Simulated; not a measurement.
input.yaml

```yaml
crystal:
  lattice:
    - [3.8937691453, 0.0, 0.0]
    - [-1.9468845727, 3.3721029963, 0.0]
    - [0.0, 0.0, 6.2082767314]
  atoms:
    - { symbol: Er, position: [0.3333333333, 0.6666666667, 0.25], spin: 2.308 }
    - { symbol: Er, position: [0.6666666667, 0.3333333333, 0.75], spin: 2.308 }
hamiltonian:
  xc: rpbe
  pseudopotentials:
    kind: paw
    paw:
      Er: "pseudopotentials/Er.paw"
basis:
  ecutwfc: 420
  fft_grid_basis: typed
kpoints:
  mp_grid: { grid: [13, 13, 7], shift: [0, 0, 0] }
magnetization:
  spin_polarized: true
scf:
  occupations: { method: fermi_dirac, width: 0.05 }
output:
  stress: true
```

Output

```
Warning: where this run starts from atoms, the 4f shell of Er (site 0, from 0) starts with a moment of 2.52 μB, by Hund's first rule and in the place of the 2.31 μB that the deck gives it, the electrons of either spin spread evenly over its orbitals. The first iterations hold it so, then one of them chooses the order of the orbitals in the run's own bands; that SCF has its whole band count from the start. From atoms the spins of two such shells start parallel, and a state with them opposed can lie lower; the other sense is tried behind the close alone, where the run goes by scf.lower_state_search: standard or full and nothing bars that. To start from spheres of the given moment, with no order chosen, type scf.initial_density.shell_occupations: []
Warning: where this run starts from atoms, the 4f shell of Er (site 1, from 0) starts with a moment of 2.52 μB, by Hund's first rule and in the place of the 2.31 μB that the deck gives it, the electrons of either spin spread evenly over its orbitals. The first iterations hold it so, then one of them chooses the order of the orbitals in the run's own bands; that SCF has its whole band count from the start. From atoms the spins of two such shells start parallel, and a state with them opposed can lie lower; the other sense is tried behind the close alone, where the run goes by scf.lower_state_search: standard or full and nothing bars that. To start from spheres of the given moment, with no order chosen, type scf.initial_density.shell_occupations: []
Engine: dft, x86_64-unknown-linux-gnu
Pseudopotentials: kind: paw
Pseudopotential: Er, paw, valence charge 22, recommended cutoff 420 eV (normal) 
Functional definition: RPBE
  parameter kappa = 0.804
  parameter beta = 0.06672455060314922
  exchange = rpbe_x(kappa = kappa, mu = beta*pi^2/3)
  correlation = pbe_c(beta = beta)
Crystal: 2 atoms, lattice volume = 81.516 Å³
Basis set: ecut = 420 eV, 1617 PW (Γ)
Bands: 30, of which v1, the nominal top of the filled ones, is band 22 counted from 1 (21 counted from 0)
Symmetry: 24 space group operations
Space group: P63/mmc (ITA 194), of the structure as read, at distance tolerance 4.3e-5 Å
Magnetic group: BNS 194.263 (UNI 1493), of the structure as read, at distance tolerance 4.3e-5 Å
k-points: 84 of 1183
Non-local potential: Er, projectors of the file, l = 0: 3, l = 1: 2, l = 2: 2, l = 3: 3
PAW form: soft (Blöchl's): semilocal exchange-correlation on the pseudo side does not see the compensation charge
PAW frozen core: Er, regenerated for the run's functional, and the local potential with it (the file was generated under x = pbe(κ = 0.804, μ = 0.2195149727645171), c = pbe(β = 0.06672455060314922))
PAW one-centre angular grid: Er, 590 points (default); XC on 64 Gauss nodes
Initial density: superposition of atomic densities (chi_scale 0.1, normalization cell)
Initial wavefunctions: pseudopotential atomic-orbital guess
Functional: x = rpbe, c = pbe(β = 0.06672455060314922)
SCF iter   1: F=—  HF=-24197.051528 eV  |F-HF|=—  |Δ(HF+E_count)|=         —  Δρ=6.17e-3 (↑6.17e-3 ↓4.78e-3)  dr2=1.10e-1  dr2_m=3.46e-3  M=4.872 μB ∫|m|=4.939 μB  β_m=0.30  ethr=3.10e-3  ⟨swp⟩=5.3  Hψ=19028  notcnv=0  defer=20
spin=Collinear: Kerker preconditioning applied to the charge; magnetization (m = ρ↑ − ρ↓) channel mixes plain (no charge-response kernel on spin).
SCF iter   2: F=—  HF=-24197.123241 eV  |F-HF|=—  |Δ(HF+E_count)|=   7.17e-2  Δρ=4.82e-3 (↑4.82e-3 ↓3.57e-3)  dr2=6.40e-2  dr2_m=3.01e-3  M=4.812 μB ∫|m|=4.926 μB  β_m=0.65  ethr=2.49e-4  ⟨swp⟩=2.6  Hψ=10973  notcnv=0  defer=49
SCF iter   3: F=—  HF=-24196.958178 eV  |F-HF|=—  |Δ(HF+E_count)|=   1.65e-1  Δρ=2.70e-3 (↑2.70e-3 ↓2.44e-3)  dr2=8.54e-3  dr2_m=3.64e-3  M=4.586 μB ∫|m|=4.928 μB  β_m=0.63  ethr=1.45e-4  ⟨swp⟩=3.0  Hψ=10407  notcnv=0  defer=59
SCF iter   4: F=—  HF=-24197.167782 eV  |F-HF|=—  |Δ(HF+E_count)|=         —  Δρ=1.90e-2 (↑1.71e-3 ↓1.90e-2)  dr2=4.44e-2  dr2_m=6.67e-2  M=4.743 μB ∫|m|=4.924 μB  β_m=0.63  ethr=1.94e-5  ⟨swp⟩=2.4  Hψ=11808  notcnv=0  defer=50
Mixer restart at iter 4: flushing history
SCF iter   5: F=—  HF=-24197.530966 eV  |F-HF|=—  |Δ(HF+E_count)|=         —  Δρ=4.00e-2 (↑3.35e-3 ↓4.00e-2)  dr2=1.01e0  dr2_m=3.19e-1  M=4.225 μB ∫|m|=4.386 μB  β_m=0.63  ethr=1.94e-5  ⟨swp⟩=3.1  Hψ=12005  notcnv=0  defer=50
Mixer restart at iter 5: flushing history
SCF iter   6: F=—  HF=-24197.907483 eV  |F-HF|=—  |Δ(HF+E_count)|=         —  Δρ=2.09e-2 (↑1.46e-2 ↓2.09e-2)  dr2=6.41e-1  dr2_m=1.10e-2  M=4.532 μB ∫|m|=4.708 μB  β_m=0.63  ethr=1.94e-5  ⟨swp⟩=6.1  Hψ=24584  notcnv=0  defer=39
Mixer restart at iter 6: flushing history
SCF iter   7: F=—  HF=-24198.580662 eV  |F-HF|=—  |Δ(HF+E_count)|=   6.73e-1  Δρ=2.17e-2 (↑1.90e-2 ↓2.17e-2)  dr2=9.73e-1  dr2_m=2.03e-3  M=4.494 μB ∫|m|=4.591 μB  β_m=0.38  ethr=1.94e-5  ⟨swp⟩=5.2  Hψ=22419  notcnv=0  defer=35
SCF iter   8: F=—  HF=-24197.628395 eV  |F-HF|=—  |Δ(HF+E_count)|=   9.52e-1  Δρ=4.67e-3 (↑4.67e-3 ↓1.95e-3)  dr2=2.31e-2  dr2_m=2.96e-3  M=4.573 μB ∫|m|=4.685 μB  β_m=0.73  ethr=1.94e-5  ⟨swp⟩=6.5  Hψ=24181  notcnv=0  defer=35
SCF iter   9: F=—  HF=-24197.642042 eV  |F-HF|=—  |Δ(HF+E_count)|=   1.36e-2  Δρ=6.66e-3 (↑2.97e-3 ↓6.66e-3)  dr2=6.84e-2  dr2_m=3.05e-3  M=4.841 μB ∫|m|=4.876 μB  β_m=0.86  ethr=1.94e-5  ⟨swp⟩=3.2  Hψ=14197  notcnv=0  defer=35
SCF iter  10: F=—  HF=-24197.654949 eV  |F-HF|=—  |Δ(HF+E_count)|=   1.29e-2  Δρ=4.07e-3 (↑1.27e-3 ↓4.07e-3)  dr2=1.18e-2  dr2_m=4.66e-3  M=4.950 μB ∫|m|=4.964 μB  β_m=0.88  ethr=1.94e-5  ⟨swp⟩=3.0  Hψ=11899  notcnv=0  defer=35
SCF iter  11: F=—  HF=-24197.669371 eV  |F-HF|=—  |Δ(HF+E_count)|=   1.44e-2  Δρ=2.06e-3 (↑2.06e-3 ↓1.11e-3)  dr2=1.22e-3  dr2_m=1.56e-3  M=5.156 μB ∫|m|=5.164 μB  β_m=0.94  ethr=1.94e-5  ⟨swp⟩=3.1  Hψ=12810  notcnv=0  defer=32
SCF iter  12: F=—  HF=-24197.675547 eV  |F-HF|=—  |Δ(HF+E_count)|=   6.18e-3  Δρ=9.15e-4 (↑9.03e-4 ↓9.15e-4)  dr2=2.26e-4  dr2_m=5.71e-4  M=5.335 μB ∫|m|=5.340 μB  β_m=0.83  ethr=2.77e-6  ⟨swp⟩=2.6  Hψ=9518  notcnv=0  defer=32
SCF iter  13: F=—  HF=-24197.686602 eV  |F-HF|=—  |Δ(HF+E_count)|=   1.11e-2  Δρ=4.43e-4 (↑4.39e-4 ↓4.43e-4)  dr2=3.68e-4  dr2_m=9.61e-5  M=5.677 μB ∫|m|=5.679 μB  β_m=0.98  ethr=5.13e-7  ⟨swp⟩=4.0  Hψ=15463  notcnv=0  defer=32
SCF iter  14: F=—  HF=-24197.687371 eV  |F-HF|=—  |Δ(HF+E_count)|=   7.69e-4  Δρ=2.08e-4 (↑2.08e-4 ↓1.34e-4)  dr2=6.68e-5  dr2_m=1.46e-5  M=5.710 μB ∫|m|=5.711 μB  β_m=0.99  ethr=5.13e-7  ⟨swp⟩=2.6  Hψ=9994  notcnv=0  defer=32
SCF iter  15: F=—  HF=-24197.687506 eV  |F-HF|=—  |Δ(HF+E_count)|=   1.34e-4  Δρ=6.02e-5 (↑5.34e-5 ↓6.02e-5)  dr2=4.75e-6  dr2_m=1.86e-6  M=5.745 μB ∫|m|=5.747 μB  β_m=1.00  ethr=1.52e-7  ⟨swp⟩=3.1  Hψ=10274  notcnv=0  defer=33
SCF iter  16: F=—  HF=-24197.687517 eV  |F-HF|=—  |Δ(HF+E_count)|=   1.12e-5  Δρ=2.71e-5 (↑2.40e-5 ↓2.71e-5)  dr2=1.07e-6  dr2_m=3.35e-7  M=5.732 μB ∫|m|=5.734 μB  β_m=0.97  ethr=1.08e-8  ⟨swp⟩=2.9  Hψ=10056  notcnv=0  defer=33
SCF iter  17: F=—  HF=-24197.687520 eV  |F-HF|=—  |Δ(HF+E_count)|=   3.10e-6  Δρ=7.88e-6 (↑6.96e-6 ↓7.88e-6)  dr2=3.57e-8  dr2_m=3.59e-8  M=5.736 μB ∫|m|=5.738 μB  β_m=0.95  ethr=2.42e-9  ⟨swp⟩=2.9  Hψ=9962  notcnv=0  defer=33
SCF iter  18: F=—  HF=-24197.687520 eV  |F-HF|=—  |Δ(HF+E_count)|=   1.60e-7  Δρ=6.99e-6 (↑4.89e-6 ↓6.99e-6)  dr2=2.16e-8  dr2_m=2.33e-8  M=5.734 μB ∫|m|=5.735 μB  β_m=0.97  ethr=8.11e-11  ⟨swp⟩=3.6  Hψ=13408  notcnv=0  defer=33
SCF iter  19: F=—  HF=-24197.687520 eV  |F-HF|=—  |Δ(HF+E_count)|=   2.83e-7  Δρ=2.35e-6 (↑1.87e-6 ↓2.35e-6)  dr2=3.23e-9  dr2_m=2.49e-9  M=5.735 μB ∫|m|=5.737 μB  β_m=0.99  ethr=4.92e-11  ⟨swp⟩=3.7  Hψ=11543  notcnv=0  defer=33
SCF iter  20: F=—  HF=-24197.687520 eV  |F-HF|=—  |Δ(HF+E_count)|=   1.68e-8  Δρ=1.27e-6 (↑1.10e-6 ↓1.27e-6)  dr2=4.81e-10  dr2_m=9.11e-10  M=5.735 μB ∫|m|=5.737 μB  β_m=0.99  ethr=7.34e-12  ⟨swp⟩=2.8  Hψ=9340  notcnv=0  defer=33
SCF iter  21: F=-24197.687520 eV  HF=-24197.687520 eV  |F-HF|=5.26e-9  |Δ(HF+E_count)|=   9.12e-9  Δρ=2.54e-6 (↑1.86e-7 ↓2.54e-6)  dr2=4.42e-9  dr2_m=1.22e-9  M=5.735 μB ∫|m|=5.736 μB  ethr=1.09e-12  ⟨swp⟩=1.9  Hψ=18498  notcnv=0
SCF 1 converged in 21 iterations: F = -24197.687520 eV  dr2 = 4.42e-9
Symmetry: 4 space group operations
k-points: 322 of 1183
SCF iter   1: F=—  HF=-24197.051489 eV  |F-HF|=—  |Δ(HF+E_count)|=         —  Δρ=6.17e-3 (↑6.17e-3 ↓4.78e-3)  dr2=1.10e-1  dr2_m=3.47e-3  M=4.872 μB ∫|m|=4.939 μB  β_m=0.30  ethr=3.10e-3  ⟨swp⟩=5.4  Hψ=73102  notcnv=0  defer=73
spin=Collinear: Kerker preconditioning applied to the charge; magnetization (m = ρ↑ − ρ↓) channel mixes plain (no charge-response kernel on spin).
SCF iter   2: F=—  HF=-24197.123449 eV  |F-HF|=—  |Δ(HF+E_count)|=   7.20e-2  Δρ=4.82e-3 (↑4.82e-3 ↓3.57e-3)  dr2=6.40e-2  dr2_m=3.01e-3  M=4.812 μB ∫|m|=4.926 μB  β_m=0.65  ethr=2.49e-4  ⟨swp⟩=2.6  Hψ=41715  notcnv=0  defer=170
SCF iter   3: F=—  HF=-24196.957195 eV  |F-HF|=—  |Δ(HF+E_count)|=   1.66e-1  Δρ=2.71e-3 (↑2.71e-3 ↓2.42e-3)  dr2=8.62e-3  dr2_m=3.62e-3  M=4.587 μB ∫|m|=4.928 μB  β_m=0.63  ethr=1.45e-4  ⟨swp⟩=3.0  Hψ=40176  notcnv=0  defer=197
```

The run was cut off at its time limit.

With an open f shell the SCF can settle in more than one state.

Cost: the RPBE equation of state behind this (2 atoms in its input) was stopped at its time limit after 17 min of wall time on 4 threads (processor not recorded). The program was a development build.
